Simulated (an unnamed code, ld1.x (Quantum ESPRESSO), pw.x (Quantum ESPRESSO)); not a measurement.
**From atom to crystal: RRKJ potential for Sb**

antimony, norm-conserving RRKJ (Kleinman–Bylander form), made with ld1.x (Quantum ESPRESSO) 7.5 (PBEsol, scalar-relativistic). Core [Kr] 4d10, reference 5s2 5p3. Waves: 5p (bound): rc 1.94 bohr; 5s (bound): rc 1.62 bohr. Local part: the s channel. Core correction: none. rho0 = 0.005.

Atomic tests: cutoffs needed: 30 Ry and 60 Ry (the cutoffs (Ry, on a coarse ladder) from which the occupation-weighted sum of valence levels, in a spherical-Bessel basis at the reference potential, stays within 10 and 1 mRy of its value at 400 Ry); ghost test: no extra level below or beside the all-electron valence levels (p, s, d, f tested) (spherical-Bessel basis up to 400 Ry, 20 bohr box); largest excitation error: +82 meV (all-electron minus pseudo) for 5s1 5p0, out of 7 test configurations.

Crystal test: fcc Sb in pw.x 7.5, no spin, 12³ k-points, Fermi–Dirac smearing 0.01 Ry, cutoffs 75/300 Ry. The lattice is a test structure that the element need not adopt, and mesh and smearing are coarse.

pw.x input:

```
&control
  calculation='scf', prefix='x', pseudo_dir='./', outdir='./tmp', tstress=.true., disk_io='none'
/
&system
  ibrav=0, nat=1, ntyp=1, ecutwfc=75, ecutrho=300, nbnd=9,
  occupations='smearing', smearing='fd', degauss=0.01
/
&electrons
  conv_thr=1e-09, mixing_beta=0.4, electron_maxstep=70
/
ATOMIC_SPECIES
Sb 1.0 Sb.UPF
CELL_PARAMETERS angstrom
  0.00000000 2.36139030 2.36139030
  2.36139030 0.00000000 2.36139030
  2.36139030 2.36139030 0.00000000
ATOMIC_POSITIONS crystal
Sb 0.0000 0.0000 0.0000
K_POINTS automatic
12 12 12 0 0 0
```

```bash
pw.x < Sb.scf.in > Sb.scf.out
```

Q: How does the run end?

A: It converges; the pressure is -12.45 GPa against -0.15 GPa from all-electron LAPW. This is a poor potential for the solid. The log shows:

```
     using ibrav=0 with symmetry is DISCOURAGED, use correct ibrav instead
     lattice parameter (alat)  =       6.3108  a.u.
     unit-cell volume          =     177.7174 (a.u.)^3
     number of electrons       =         5.00
     number of Kohn-Sham states=            9
     kinetic-energy cutoff     =      75.0000  Ry
     charge density cutoff     =     300.0000  Ry
     scf convergence threshold =      1.0E-09
     Exchange-correlation= PBESOL
     number of k points=    72  Fermi-Dirac smearing, width (Ry)=  0.0100
     iteration #  1     ecut=    75.00 Ry     beta= 0.40
     total energy              =     -11.18096593 Ry
     estimated scf accuracy    <       0.00368566 Ry
     iteration #  2     ecut=    75.00 Ry     beta= 0.40
     total energy              =     -11.18062265 Ry
     estimated scf accuracy    <       0.00103620 Ry
     iteration #  3     ecut=    75.00 Ry     beta= 0.40
     total energy              =     -11.18068738 Ry
     estimated scf accuracy    <       0.00000289 Ry
     iteration #  4     ecut=    75.00 Ry     beta= 0.40
     total energy              =     -11.18068825 Ry
     estimated scf accuracy    <       0.00000001 Ry
     iteration #  5     ecut=    75.00 Ry     beta= 0.40
     total energy              =     -11.18068826 Ry
     estimated scf accuracy    <          2.5E-09 Ry
     iteration #  6     ecut=    75.00 Ry     beta= 0.40
     the Fermi energy is     7.8272 ev
!    total energy              =     -11.18068826 Ry
     estimated scf accuracy    <          1.9E-11 Ry
     smearing contrib. (-TS)   =      -0.00337287 Ry
     The total energy is F=E-TS. E is the sum of the following terms:
     one-electron contribution =       4.30509300 Ry
     hartree contribution      =       0.13986388 Ry
     xc contribution           =      -2.77917871 Ry
     ewald contribution        =     -12.84309356 Ry
     convergence has been achieved in   6 iterations
          total   stress  (Ry/bohr**3)                   (kbar)     P=     -124.48
     Message from routine punch:
     Nothing written, as per user request (disk_io='none')
```

Timing: one of the runs behind this took 2.5 s of wall time on one thread of Arm Neoverse V2. The machine was shared with other jobs, which can slow a run.
